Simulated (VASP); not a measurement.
# BeH2 (Im-3m) in VASP: notebook

Runs on BeH2. Level: PBE. Tasks: single point, relaxation of cell and atoms.

All numbers are computed with VASP 6.6.1; they aren't measurements. Logs are shortened: lines on timing, memory, paths and dates and some standing lists are left out, and cuts for length are marked.

## Step 1: The crystal as given

The structure is cubic, space group Im-3m (No. 229). Conventional cell: a = 7.717 Å, b = 7.717 Å, c = 7.717 Å, α = 90.00°, β = 90.00°, γ = 90.00°. Be (site symmetry -4m2) is surrounded by 4 H at 1.41 Å. H (site symmetry mm2) is surrounded by 2 Be at 1.41 Å.

The cell was built by a generator and needn't be a form met in nature.

## Step 2: Single point, PBE

Contents of INCAR:

```
ALGO = Normal ; EDIFF = 1E-6
ENCUT = 520 ; GGA = PE
ISIF = 2 ; ISMEAR = 0
LASPH = True ; LCHARG = False
LREAL = Auto ; LWAVE = False
NBANDS = 27 ; NELM = 60
PREC = Accurate ; SIGMA = 0.02
```

Contents of KPOINTS:

```
k-points
0
Gamma
  4 4 4
```

Contents of POSCAR:

```
BeH2
1.0
   -3.8584510102      3.8584510102      3.8584510102
    3.8584510102     -3.8584510102      3.8584510102
    3.8584510102      3.8584510102     -3.8584510102
Be H
6 12
Direct
    0.5000000000      0.7500000000      0.2500000000
    0.7500000000      0.2500000000      0.5000000000
    0.7500000000      0.5000000000      0.2500000000
    0.5000000000      0.2500000000      0.7500000000
    0.2500000000      0.7500000000      0.5000000000
    0.2500000000      0.5000000000      0.7500000000
    0.6587432623      0.0000000000      0.3412567377
    0.6587432623      0.6587432623      0.3174865246
    0.3412567377      0.6825134754      0.3412567377
    0.3412567377      0.6587432623      0.0000000000
    0.6825134754      0.3412567377      0.3412567377
    0.6587432623      0.3174865246      0.6587432623
    0.0000000000      0.3412567377      0.6587432623
    0.6587432623      0.3412567377      0.0000000000
    0.0000000000      0.6587432623      0.3412567377
    0.3412567377      0.0000000000      0.6587432623
    0.3412567377      0.3412567377      0.6825134754
    0.3174865246      0.6587432623      0.6587432623
```

Potentials or basis: VASP PAW PBE potentials, release 64 (Be, H).

Started as:

```sh
$ cat potpaw_PBE.64/Be/POTCAR potpaw_PBE.64/H/POTCAR > POTCAR
$ mpirun -np 1 vasp_std > vasp.out
```

OUTCAR:

```text
EDIFF = 1E-6
   ENCUT = 520
   GGA = PE
   ISIF = 2
   ISMEAR = 0
   LASPH = True
   LREAL = Auto
   NELM = 60
   PREC = Accurate

 ion  position               nearest neighbor table
   1  0.500  0.750  0.250-   7 1.41   8 1.41   9 1.41  10 1.41
   2  0.750  0.250  0.500-  11 1.41  12 1.41   7 1.41  13 1.41
   3  0.750  0.500  0.250-   8 1.41  11 1.41  14 1.41  15 1.41
   4  0.500  0.250  0.750-  12 1.41  14 1.41  16 1.41  17 1.41
   5  0.250  0.750  0.500-   9 1.41  18 1.41  16 1.41  15 1.41
   6  0.250  0.500  0.750-  10 1.41  13 1.41  17 1.41  18 1.41
   7  0.659  0.000  0.341-   1 1.41   2 1.41
   8  0.659  0.659  0.317-   1 1.41   3 1.41
   9  0.341  0.683  0.341-   5 1.41   1 1.41
  10  0.341  0.659  0.000-   1 1.41   6 1.41
  11  0.683  0.341  0.341-   2 1.41   3 1.41
  12  0.659  0.317  0.659-   2 1.41   4 1.41
  13  0.000  0.341  0.659-   2 1.41   6 1.41
  14  0.659  0.341  0.000-   3 1.41   4 1.41
  15  0.000  0.659  0.341-   3 1.41   5 1.41
  16  0.341  0.000  0.659-   4 1.41   5 1.41
  17  0.341  0.341  0.683-   4 1.41   6 1.41
  18  0.317  0.659  0.659-   5 1.41   6 1.41

  LATTYP: Found a body centered cubic cell.
 ALAT       =     7.7169020204

  Lattice vectors:

 A1 = (  -3.8584510102,   3.8584510102,   3.8584510102)
 A2 = (   3.8584510102,  -3.8584510102,   3.8584510102)
 A3 = (   3.8584510102,   3.8584510102,  -3.8584510102)

Analysis of symmetry for initial positions (statically):
=====================================================================
 Subroutine PRICEL returns:
 Original cell was already a primitive cell.

 Routine SETGRP: Setting up the symmetry group for a
 body centered cubic supercell.

 Subroutine GETGRP returns: Found 48 space group operations
 (whereof 48 operations were pure point group operations)
 out of a pool of 48 trial point group operations.

The static configuration has the point symmetry O_h .

Analysis of symmetry for dynamics (positions and initial velocities):
=====================================================================
 Subroutine PRICEL returns:
 Original cell was already a primitive cell.

 Routine SETGRP: Setting up the symmetry group for a
 body centered cubic supercell.

 Subroutine GETGRP returns: Found 48 space group operations
 (whereof 48 operations were pure point group operations)
 out of a pool of 48 trial point group operations.

The dynamic configuration has the point symmetry O_h .

 Subroutine INISYM returns: Found 48 space group operations
 (whereof 48 operations are pure point group operations),
 and found     1 'primitive' translations

----------------------------------------------------------------------------------------

                                     Primitive cell

  volume of cell :     229.7730

  direct lattice vectors                    reciprocal lattice vectors
    -3.858451010  3.858451010  3.858451010     0.000000000  0.129585681  0.129585681
     3.858451010 -3.858451010  3.858451010     0.129585681  0.000000000  0.129585681
     3.858451010  3.858451010 -3.858451010     0.129585681  0.129585681  0.000000000

  length of vectors
     6.683033188  6.683033188  6.683033188     0.183261827  0.183261827  0.183261827

  position of ions in fractional coordinates (direct lattice)
     0.500000000  0.750000000  0.250000000
     0.750000000  0.250000000  0.500000000
     0.750000000  0.500000000  0.250000000
     0.500000000  0.250000000  0.750000000
     0.250000000  0.750000000  0.500000000
     0.250000000  0.500000000  0.750000000
[... 10 lines left out ...]
     0.341256738  0.341256738  0.682513475
     0.317486525  0.658743262  0.658743262

  ion indices of the primitive-cell ions
   primitive index   ion index
                 1           1
                 2           2
                 3           3
                 4           4
                 5           5
                 6           6
[... 10 lines left out ...]
                17          17
                18          18

----------------------------------------------------------------------------------------

 KPOINTS: k-points

Automatic generation of k-mesh.
 Grid dimensions read from file:
 generate k-points for:    4    4    4

 Generating k-lattice:

  Cartesian coordinates                     Fractional coordinates (reciprocal lattice)
     0.000000000  0.032396420  0.032396420     0.250000000  0.000000000  0.000000000
     0.032396420  0.000000000  0.032396420     0.000000000  0.250000000  0.000000000
     0.032396420  0.032396420  0.000000000     0.000000000  0.000000000  0.250000000

  Length of vectors
     0.045815457  0.045815457  0.045815457

  Shift w.r.t. Gamma in fractional coordinates (k-lattice)
     0.000000000  0.000000000  0.000000000

 Subroutine IBZKPT returns following result:
 ===========================================

 Found      8 irreducible k-points:

 Following reciprocal coordinates:
            Coordinates               Weight
  0.000000  0.000000  0.000000      1.000000
  0.250000  0.000000  0.000000     12.000000
  0.500000  0.000000  0.000000      6.000000
  0.250000  0.250000  0.000000     24.000000
  0.250000  0.250000  0.250000      2.000000
 -0.250000  0.250000  0.250000      6.000000
  0.500000  0.500000  0.250000     12.000000
  0.500000  0.500000  0.500000      1.000000
   k-points           NKPTS =      8   k-points in BZ     NKDIM =      8   number of bands    NBANDS=     27
   number of dos      NEDOS =    301   number of ions     NIONS =     18
   total plane-waves  NPLWV = 125000
   dimension x,y,z NGX =    50 NGY =   50 NGZ =   50
   dimension x,y,z NGXF=   100 NGYF=  100 NGZF=  100
   ions per type =               6  12
   NGX,Y,Z   is equivalent  to a cutoff of  12.44, 12.44, 12.44 a.u.
   NGXF,Y,Z  is equivalent  to a cutoff of  24.88, 24.88, 24.88 a.u.
 SYSTEM =  unknown system
   PREC   = accura    normal or accurate (medium, high low for compatibility)
   ISTART =      0    job   : 0-new  1-cont  2-samecut
   ICHARG =      2    charge: 1-file 2-atom 10-const
   ISPIN  =      1    spin polarized calculation?
   LNONCOLLINEAR =      F non collinear calculations
   LSORBIT =      F    spin-orbit coupling
   LASPH  =      T    aspherical Exc in radial PAW
   ENCUT  =  520.0 eV  38.22 Ry    6.18 a.u.  12.43 12.43 12.43*2*pi/ulx,y,z
   NELM   =     60;   NELMIN=  2; NELMDL= -5     # of ELM steps
   EDIFF  = 0.1E-05   stopping-criterion for ELM
   LREAL  =      T    real-space projection
   EDIFFG = 0.1E-04   stopping-criterion for IOM
   NSW    =      0    number of steps for IOM
   IBRION =     -1    ionic relax: 0-MD 1-quasi-New 2-CG
   NFREE  =      0    steps in history (QN), initial steepest desc. (CG)
   ISIF   =      2    stress and relaxation
   ISYM   =      2    0-nonsym 1-usesym 2-fastsym
   POTIM  = 0.5000    time-step for ionic-motion
   TEBEG  =    0.0;   TEEND  =   0.0 temperature during run
   PSTRESS=    0.0 pullay stress
   NELECT =      24.0000    total number of electrons
   NUPDOWN=      -1.0000    fix difference up-down
   EMIN   =  10.00;   EMAX   =-10.00  energy-range for DOS
   EFERMI =   0.00;   METHOD = LEGACY
   ISMEAR =     0;   SIGMA  =   0.02  broadening in eV -4-tet -1-fermi 0-gaus
   EFERMI_NEDOS =   21; number of points for ismear=-14 and -15
   IALGO  =     38    algorithm
   IMIX   =      4    mixing-type and parameters
     AMIX     =   0.40;   BMIX     =  1.00
     AMIX_MAG =   1.60;   BMIX_MAG =  1.00
  volume/ion in A,a.u.               =      12.77        86.14
  Fermi-wavevector in a.u.,A,eV,Ry     =   0.770984  1.456949  8.087534  0.594417
  Thomas-Fermi vector in A             =   1.872305
   LORBIT       =      0    0 simple, 1 ext, 2 COOP (PROOUT), +10 PAW based schemes
   GGA     = PE    functional components
   LHFCALC =     F    Hartree Fock is set to
   AEXX    =    0.0000 exact exchange contribution
   IVDW    =     0    specifies the selected vdW correction
   LEPSILON=     F    determine dielectric tensor
   LRPA    =     F    only Hartree local field effects (RPA)
 non-spin polarized calculation
 Gauss-broadening in eV      SIGMA  =   0.02
  energy-cutoff  :      520.00
  volume of cell :      229.77
 maximum number of plane-waves:      6204
 NGX is ok and might be reduce to    50
   NGX = 25   NGY = 25   NGZ = 25

 number of electron      23.9999998 magnetization

 Free energy of the ion-electron system (eV)
  ---------------------------------------------------
  ext. energy  EPLUGINS =         0.00000000
  ---------------------------------------------------
  free energy    TOTEN  =       -63.43877701 eV

  energy without entropy =      -63.43877701  energy(sigma->0) =      -63.43877701

 E-fermi :  -4.2669     XC(G=0):  -5.9102

 val. band max:       -4.3822684786   @ k =   0.5000   0.5000   0.5000
 cond. band min:       1.4833541009   @ k =  -0.2500   0.2500   0.2500
 fundamental gap:      5.8656225795
 Fermi energy:        -4.2668855697

 k-point     1 :       0.0000    0.0000    0.0000
  band No.  band energies     occupation
      1      -9.5740      2.00000
      2      -7.3828      2.00000
      3      -7.3828      2.00000
      4      -7.3828      2.00000
      5      -6.4220      2.00000
      6      -6.4220      2.00000
[... 16 lines left out ...]
     23       5.2296      0.00000
     24       5.2296      0.00000

 k-point     2 :       0.2500    0.0000    0.0000
  band No.  band energies     occupation
      1      -9.3937      2.00000
      2      -7.9928      2.00000
      3      -7.4581      2.00000
      4      -7.4532      2.00000
      5      -6.3125      2.00000
      6      -5.9581      2.00000
[... 16 lines left out ...]
     23       5.3321      0.00000
     24       5.3577      0.00000
[... 133 lines left out ...]
     23       5.0127      0.00000
     24       5.2732      0.00000

 k-point     8 :       0.5000    0.5000    0.5000
  band No.  band energies     occupation
      1      -8.5712      2.00000
      2      -8.5712      2.00000
      3      -7.6648      2.00000
      4      -7.6648      2.00000
      5      -7.6648      2.00000
      6      -5.3409      2.00000
[... 16 lines left out ...]
     23       4.9509      0.00000
     24       5.1869      0.00000
 [bands above 24 left out]

------------------------ aborting loop because EDIFF is reached ----------------------------------------

  FORCE on cell =-STRESS in cart. coord.  units (eV):
  Direction    XX          YY          ZZ          XY          YZ          ZX
  --------------------------------------------------------------------------------------
  -------------------------------------------------------------------------------------
  Total       -0.0063323     -0.0063323     -0.0063323      0.0000000      0.0000000      0.0000000
  in kB       -0.0441546     -0.0441546     -0.0441546      0.0000000      0.0000000      0.0000000
  external PRESSURE =      -0.0441546 kB  Pullay stress =       0.0000000 kB

 VOLUME and BASIS-vectors are now :
 -----------------------------------------------------------------------------
  energy-cutoff  :      520.00
  volume of cell :      229.77
      direct lattice vectors                 reciprocal lattice vectors
    -3.858451010  3.858451010  3.858451010     0.000000000  0.129585681  0.129585681
     3.858451010 -3.858451010  3.858451010     0.129585681  0.000000000  0.129585681
     3.858451010  3.858451010 -3.858451010     0.129585681  0.129585681  0.000000000

 POSITION                                       TOTAL-FORCE (eV/Angst)
 -----------------------------------------------------------------------------------
      1.92923     -0.00000      3.85845        -0.000000     -0.000000     -0.000000
     -0.00000      3.85845      1.92923        -0.000000     -0.000000     -0.000000
     -0.00000      1.92923      3.85845        -0.000000     -0.000000     -0.000000
      1.92923      3.85845      0.00000        -0.000000     -0.000000     -0.000000
      3.85845     -0.00000      1.92923        -0.000000     -0.000000     -0.000000
      3.85845      1.92923      0.00000        -0.000000     -0.000000     -0.000000
[... 10 lines left out ...]
      2.63344      2.63344      0.00000        -0.003617     -0.003617      0.000000
      3.85845      1.22501      1.22501        -0.000000      0.003617      0.003617
 -----------------------------------------------------------------------------------
    total drift:                               -0.000000     -0.000000      0.000000

  FREE ENERGIE OF THE ION-ELECTRON SYSTEM (eV)
  ---------------------------------------------------
  free  energy   TOTEN  =       -63.4387770150 eV

  energy  without entropy=      -63.4387770150  energy(sigma->0) =      -63.43877701
```

Run time: 86 s. Hardware: 1 thread of Intel Xeon Platinum 8488C (Sapphire Rapids), shared host; peak memory 0.35 GiB.

Results:

```
Free energy            : -63.4388 eV
Pressure               : 0.0 GPa
Largest force          : 0.005 eV/Å
Band gap on the k mesh : 5.87 eV, indirect (least direct gap 5.99 eV)
```

Forces on the atoms (eV/Å):
```
Be   0.000  0.000  0.000
Be   0.000  0.000  0.000
Be   0.000  0.000  0.000
Be   0.000  0.000  0.000
Be   0.000  0.000  0.000
Be   0.000  0.000  0.000
H   -0.004  0.000  0.004
H    0.004  0.004  0.000
H   -0.004  0.000 -0.004
H    0.004 -0.004  0.000
H    0.000 -0.004 -0.004
H    0.004  0.000  0.004
H    0.000  0.004 -0.004
H   -0.004  0.004  0.000
H    0.000 -0.004  0.004
H    0.004  0.000 -0.004
H   -0.004 -0.004  0.000
H    0.000  0.004  0.004
```

A k mesh can miss the band edges. PBE gaps usually lie below the measured ones, often by a third to a half.

[end of part 1 of 2]
